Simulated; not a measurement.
Input

```yaml
crystal:
  lattice:
    - [2.7601809023, 0.0, 0.0]
    - [-1.3800904512, 2.3903867804, 0.0]
    - [0.0, 0.0, 4.652163221]
  atoms:
    - { symbol: Pd, position: [0.3333333333, 0.6666666667, 0.25], spin: 0.5 }
    - { symbol: Pd, position: [0.6666666667, 0.3333333333, 0.75], spin: 0.5 }
hamiltonian:
  xc: lda
  pseudopotentials:
    kind: paw
    paw:
      Pd: "pseudopotentials/Pd.paw"
basis:
  ecutwfc: 420
  fft_grid_basis: typed
kpoints:
  mp_grid: { grid: [15, 15, 8], shift: [0, 0, 0] }
magnetization:
  spin_polarized: true
scf:
  occupations: { method: fermi_dirac, width: 0.05 }
  lower_state_search: "off"
output:
  stress: true
  write_density: true
  write_potential: true
  elf: true
  volumetric_format: npy
```

Output

```
Warning: the record states the generating functional pbe (its physics header spells it `PBE`), which answers neither for hamiltonian.xc's functional nor for the lda family's — results may be inconsistent (PPs are generated against a specific XC)
Engine: dft, x86_64-unknown-linux-gnu
Pseudopotentials: kind: paw
Pseudopotential: Pd, paw, valence charge 18, recommended cutoff 420 eV (normal) 
Functional definition: SPW92
  exchange = slater_x
  correlation = pw_c
Crystal: 2 atoms, lattice volume = 30.695 Å³
Basis set: ecut = 420 eV, 597 PW (Γ)
Bands: 23, of which v1, the nominal top of the filled ones, is band 18 counted from 1 (17 counted from 0)
Symmetry: 24 space group operations
Space group: P63/mmc (ITA 194), of the structure as read, at distance tolerance 3.1e-5 Å
Magnetic group: BNS 194.263 (UNI 1493), of the structure as read, at distance tolerance 3.1e-5 Å
k-points: 135 of 1800
Non-local potential: Pd, projectors of the file, l = 0: 2, l = 1: 2, l = 2: 2, l = 3: 1
PAW form: soft (Blöchl's): semilocal exchange-correlation on the pseudo side does not see the compensation charge
PAW frozen core: Pd, regenerated for the run's functional, and the local potential with it (the file was generated under x = pbe(κ = 0.804, μ = 0.2195149727645171), c = pbe(β = 0.06672455060314922))
PAW one-centre angular grid: Pd, 590 points (default); XC on 64 Gauss nodes
Initial density: superposition of atomic densities (chi_scale 0.1, normalization cell)
Starting moments: Σ|m| = 1 μB on 2 of 2 sites
Initial wavefunctions: pseudopotential atomic-orbital guess
Functional: x = slater, c = lda
SCF iter   1: F=—  HF=-13691.563278 eV  |F-HF|=—  |Δ(HF+E_count)|=         —  Δρ=9.42e-2 (↑9.42e-2 ↓7.85e-2)  dr2=9.24e0  dr2_m=3.65e-2  M=0.697 μB ∫|m|=0.708 μB  β_m=0.30  ethr=3.10e-3  ⟨swp⟩=5.2  Hψ=26748  notcnv=0
spin=Collinear: Kerker preconditioning applied to the charge; magnetization (m = ρ↑ − ρ↓) channel mixes plain (no charge-response kernel on spin).
SCF iter   2: F=—  HF=-13689.834307 eV  |F-HF|=—  |Δ(HF+E_count)|=    1.73e0  Δρ=5.35e-2 (↑5.35e-2 ↓4.44e-2)  dr2=2.94e0  dr2_m=1.83e-2  M=0.682 μB ∫|m|=0.700 μB  β_m=0.30  ethr=3.10e-3  ⟨swp⟩=2.3  Hψ=12523  notcnv=0  defer=80
SCF iter   3: F=—  HF=-13689.021646 eV  |F-HF|=—  |Δ(HF+E_count)|=   8.13e-1  Δρ=1.87e-2 (↑1.41e-2 ↓1.87e-2)  dr2=1.19e-1  dr2_m=8.74e-3  M=0.674 μB ∫|m|=0.696 μB  β_m=0.30  ethr=3.10e-3  ⟨swp⟩=2.2  Hψ=10783  notcnv=0  defer=80
SCF iter   4: F=—  HF=-13689.001950 eV  |F-HF|=—  |Δ(HF+E_count)|=   1.97e-2  Δρ=5.56e-3 (↑5.56e-3 ↓4.79e-3)  dr2=4.03e-3  dr2_m=6.26e-3  M=0.650 μB ∫|m|=0.673 μB  β_m=0.30  ethr=3.31e-4  ⟨swp⟩=2.0  Hψ=13924  notcnv=0  defer=115
SCF iter   5: F=—  HF=-13689.002638 eV  |F-HF|=—  |Δ(HF+E_count)|=   6.88e-4  Δρ=4.30e-3 (↑4.30e-3 ↓4.27e-3)  dr2=1.25e-3  dr2_m=4.40e-3  M=0.631 μB ∫|m|=0.654 μB  β_m=0.30  ethr=1.12e-5  ⟨swp⟩=1.8  Hψ=7448  notcnv=0  defer=115
SCF iter   6: F=—  HF=-13689.002499 eV  |F-HF|=—  |Δ(HF+E_count)|=   1.39e-4  Δρ=3.43e-3 (↑3.43e-3 ↓3.36e-3)  dr2=4.95e-5  dr2_m=3.22e-3  M=0.613 μB ∫|m|=0.637 μB  β_m=0.30  ethr=3.48e-6  ⟨swp⟩=2.7  Hψ=9626  notcnv=0  defer=115
...
SCF iter  23: F=—  HF=-13689.005331 eV  |F-HF|=—  |Δ(HF+E_count)|=   3.75e-6  Δρ=2.46e-5 (↑2.46e-5 ↓2.25e-5)  dr2=1.64e-8  dr2_m=1.40e-7  M=-0.098 μB ∫|m|=0.102 μB  β_m=0.72  ethr=1.91e-10  ⟨swp⟩=6.3  Hψ=43442  notcnv=0
SCF iter  24: F=—  HF=-13689.005335 eV  |F-HF|=—  |Δ(HF+E_count)|=   3.87e-6  Δρ=4.48e-5 (↑4.48e-5 ↓4.31e-5)  dr2=5.09e-7  dr2_m=1.40e-8  M=-0.044 μB ∫|m|=0.046 μB  β_m=0.63  ethr=4.56e-11  ⟨swp⟩=10.4  Hψ=45502  notcnv=0  recentre
SCF iter  25: F=—  HF=-13689.005335 eV  |F-HF|=—  |Δ(HF+E_count)|=   1.19e-7  Δρ=2.26e-5 (↑2.23e-5 ↓2.26e-5)  dr2=1.27e-7  dr2_m=1.03e-8  M=-0.044 μB ∫|m|=0.045 μB  β_m=0.76  ethr=4.56e-11  ⟨swp⟩=2.1  Hψ=11135  notcnv=0
iter 26 did not close the SCF: its close was put off for a magnetic moment that had not settled (scf_convergence_deferred on its scf_iter line)
SCF iter  26: F=-13689.005335 eV  HF=-13689.005335 eV  |F-HF|=5.65e-9  |Δ(HF+E_count)|=   5.53e-7  Δρ=6.34e-6 (↑5.90e-6 ↓6.34e-6)  dr2=9.23e-9  dr2_m=6.07e-10  M=-0.012 μB ∫|m|=0.012 μB  β_m=0.88  ethr=4.56e-11  ⟨swp⟩=9.8  Hψ=43185  notcnv=0
iter 27 did not close the SCF: its close was put off for a magnetic moment that had not settled (scf_convergence_deferred on its scf_iter line)
SCF iter  27: F=-13689.005335 eV  HF=-13689.005335 eV  |F-HF|=2.36e-11  |Δ(HF+E_count)|=   3.42e-8  Δρ=8.06e-7 (↑6.20e-7 ↓8.06e-7)  dr2=6.65e-11  dr2_m=6.87e-11  M=-0.004 μB ∫|m|=0.004 μB  β_m=0.94  ethr=2.56e-11  ⟨swp⟩=4.6  Hψ=35768  notcnv=0
SCF iter  28: F=-13689.005335 eV  HF=-13689.005335 eV  |F-HF|=1.46e-11  |Δ(HF+E_count)|=   4.95e-9  Δρ=3.37e-7 (↑3.37e-7 ↓2.61e-7)  dr2=2.45e-11  dr2_m=4.71e-12  M=-0.001 μB ∫|m|=0.001 μB  ethr=1.00e-12  ⟨swp⟩=4.0  Hψ=33118  notcnv=0
SCF 1 converged in 28 iterations: F = -13689.005335 eV  dr2 = 2.45e-11
SCF converged after 28 iterations
Magnetization: -0.0011 μB (17.9995 up, 18.0005 down)
Absolute magnetization: 0.0011 μB (∫|ρ↑−ρ↓|, with the PAW one-centre terms)
Spin contamination: 0.0000 ħ² per cell (⟨S²⟩ above its minimum at these occupations)
Per-site moments (μB) at R_I (Å): [(-0.0005556939765011717, 1.138574622191021), (-0.0005556939765012266, 1.138574622191021)]
Free energy (F): -13689.005335 eV
Harris-Foulkes:  -13689.005335 eV  (|F-HF|=1.46e-11)
Internal energy: -13688.961769 eV  (E = F + TS)
E sigma→0 (E₀):  -13688.983552 eV
Entropy (-TS):   -0.043566 eV (-21.783 meV/atom)
Fermi energy:    18.426881 eV
--- Per-component energies (eV) ---
  E_band       = -316.432149
  E_kinetic    = 1024.680029
  E_local      = -3617.257044  (includes V_loc(G=0)·N_el)
  E_nonlocal   = 446.002194
  E_hartree    = 1457.386320
  E_xc         = -334.296658
  E_vxc        = -421.272085  (∫ρ·V_xc dr)
  E_paw        = -7245.348268  (= ΣΔE_a)
  E_vpaw       = -663.358214  (= ΣTr[D̂ρ^β])
  E_aug_tail   = 0.000406  (compensation charges beyond the density's cutoff)
  E_ewald      = -5421.490216
  E_core_change = 1.361468  (= ΣΔE_core)
  E_smearing   = -0.043566  (= −TS)
  E_closure    = 0.000000  (closes the sum)
  Σ components = -13689.005335   (vs F -13689.005335, Δ=0.00e0)
--- Stress (GPa, compression-positive) ---
      -13.925866       0.000000       0.000000
       -0.000000     -13.925866       0.000000
        0.000000       0.000000     -14.023954
  P = ⅓ Tr σ = -13.9586 GPa (-139.586 kbar)
--- Band table (eV; the first three rows and the last of 270) ---
  k-point 0 ↑: bands = ["-65.4304", "-65.3908", "-31.2986", "-31.0726", "-31.0726", "-31.0296", "-31.0296", "-30.9701", "11.4535", "13.3332", "15.5532", "15.8193", "15.8193", "16.1380", "16.1380", "16.9042", "16.9042", "18.2128", "18.2128", "19.1802", "24.8547", "35.4548", "36.6691"]
  k-point 1 ↑: bands = ["-65.4289", "-65.3923", "-31.2863", "-31.0709", "-31.0709", "-31.0312", "-31.0312", "-30.9828", "11.5836", "13.3508", "15.5208", "15.7933", "15.7933", "16.1004", "16.1004", "16.9954", "16.9954", "18.1939", "18.1939", "18.5896", "25.6505", "35.1515", "36.8609"]
  k-point 2 ↑: bands = ["-65.4246", "-65.3966", "-31.2512", "-31.0663", "-31.0663", "-31.0359", "-31.0359", "-31.0189", "11.9556", "13.3787", "15.4480", "15.7518", "15.7518", "16.0046", "16.0046", "17.2220", "17.2220", "17.4134", "18.1255", "18.1255", "27.4501", "34.6016", "36.7140"]
  k-point 134 ↓: bands = ["-65.3712", "-65.3712", "-31.3042", "-31.3042", "-31.2663", "-31.2663", "-31.0530", "-31.0530", "14.5681", "14.5681", "14.9845", "14.9845", "15.7434", "15.7434", "16.6800", "16.6800", "18.2625", "18.2625", "25.2501", "25.2501", "26.9962", "26.9962", "27.4213"]
```

Time and hardware: the run behind this (2 atoms in its input) took 9.9 s (wall time) on 2 threads (processor not recorded). The program was a development build.
